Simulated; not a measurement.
**From formation energies to a reaction energy: V3MoSe8**

All numbers below come from an electronic-structure code, DFT PBE, scalar-relativistic, plane waves, PAW. Settings: cutoff 420 eV, Γ-centred meshes spaced at most about 0.3 Å⁻¹, and about 0.25 Å⁻¹ or finer for metals (2π included), Gaussian smearing. Spin is collinear in cells that carry moments; the others ran without spin or lost their moments.

The zero of energy is the elements' standard structures at the same level; no fitted shifts are applied.

These are static total energies at zero pressure. No dispersion correction is applied, so the spacing and binding between layers, chains or molecules are poorly described (V3MoSe8 P-3m1, MoSe2 P6_3/mmc, VSe2 P-3m1). No Hubbard U is applied to the 3d shell of V. The reference form of Se is held partly by dispersion forces, which this level lacks. Another magnetic order may lie lower.

A trial structure of V3MoSe8 (reached from: V and Mo ordered on cadmium iodide sites; relaxed: space group P-3m1 (No. 164), a = 6.662 Å, c = 7.092 Å) has a formation energy of -0.633 eV/atom. At its composition the lowest mixture among the elements and 13 reference phases computed alike (known compounds that weren't computed, and may change it: Mo15Se19) consists of these:

```tsv
phase	source	ΔE_f (eV/atom)
MoSe2 (P6_3/mmc)	COD	-0.684
VSe2 (P-3m1)	Materials Project	-0.700
```

Problem. Write the balanced decomposition and find its energy per atom, per formula unit and per mole of formula units.

Solution. Balancing V, Mo and Se gives V3MoSe8 → MoSe2 + 3 VSe2. The left side holds 12 atoms, and the products take 3/12 (MoSe2) and 9/12 (VSe2) of them. The mixture therefore lies at 3/12 × (-0.684) + 9/12 × (-0.700) = -0.696 eV/atom. The reaction energy is -0.696 − (-0.633) = -0.063 eV/atom. Times 12 atoms that is -0.756 eV per V3MoSe8, and times 96.485 it is -73 kJ per mole of V3MoSe8. Decomposition is downhill, so the trial structure is unstable against this mixture.
